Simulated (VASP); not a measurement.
Crystal: Al3InN4.

```xyz
8
Lattice="3.2700 0.0000 0.0000 -1.6350 2.8319 0.0000 0.0000 0.0000 10.4963" Properties=species:S:1:pos:R:3 pbc="T T T"
Al    1.6350    0.9440    7.8722
Al    0.0000    1.8879    5.3531
Al    1.6350    0.9440    2.8340
In    0.0000    1.8879    0.0000
N     1.6350    0.9440    9.8141
N     0.0000    1.8879    7.2949
N     1.6350    0.9440    4.7758
N     0.0000    1.8879    2.1517
```

The cell was built by a generator and needn't be a form met in nature.

* Program: VASP 6.6.1
* Task: relaxation of cell and atoms
* Functional: PBE
* Potentials or basis: VASP PAW PBE potentials, release 64 (Al, In_d, N)
* Cutoff: 520 eV
* k mesh: 5 × 5 × 2
* Occupations: gaussian, width 0.15 eV
* Spin: no spin polarisation

At the start: pressure -1.1 GPa; volume 12.15 Å³/atom.

How do energy, volume and symmetry change on relaxing?

Over 9 steps the energy falls by 57.4 meV/atom and the volume is 11.90 Å³/atom (-2.0 %); space group P3m1 (No. 156, to 0.05 Å).

The path:
| step | energy change (eV) | largest force (eV/Å) | pressure (GPa) | volume (Å³) |
| --- | --- | --- | --- | --- |
| 1 | 0.0000 | 2.8469 | -1.07 | 97.20 |
| 2 | -0.2772 | 2.0502 | -0.75 | 96.06 |
| 3 | -0.3186 | 1.3113 | -0.77 | 96.35 |
| 4 | -0.4195 | 0.6744 | -0.05 | 95.30 |
| 5 | -0.4196 | 0.6729 | -0.03 | 95.31 |
| 6 | -0.4531 | 0.2963 | 0.31 | 95.03 |
| 7 | -0.4563 | 0.2613 | 0.54 | 94.91 |
| 8 | -0.4578 | 0.1148 | -0.41 | 95.42 |
| 9 | -0.4589 | 0.0663 | -0.03 | 95.23 |

Final structure:
```yaml
crystal:
  lattice:
    - [3.22725, 0.00000, 0.00000]
    - [-1.61363, 2.79488, 0.00000]
    - [0.00000, 0.00000, 10.55797]
  atoms:
    - { symbol: Al, position: [0.66667, 0.33333, 0.74374] }
    - { symbol: Al, position: [0.33333, 0.66667, 0.50871] }
    - { symbol: Al, position: [0.66667, 0.33333, 0.27341] }
    - { symbol: In, position: [0.33333, 0.66667, 0.01015] }
    - { symbol: N, position: [0.66667, 0.33333, 0.92175] }
    - { symbol: N, position: [0.33333, 0.66667, 0.68874] }
    - { symbol: N, position: [0.66667, 0.33333, 0.45360] }
    - { symbol: N, position: [0.33333, 0.66667, 0.21990] }
```

Caveat: the k mesh is coarse (spacing up to 0.44 Å⁻¹), so the values aren't converged.

Cost: the PBE cell relaxation behind this (8 atoms in its input) took 64 s of wall time on one MPI rank of Intel Xeon Platinum 8488C (Sapphire Rapids). The command was `mpirun -np 1 vasp_std > vasp.out`. The host was shared, so the time is rough.
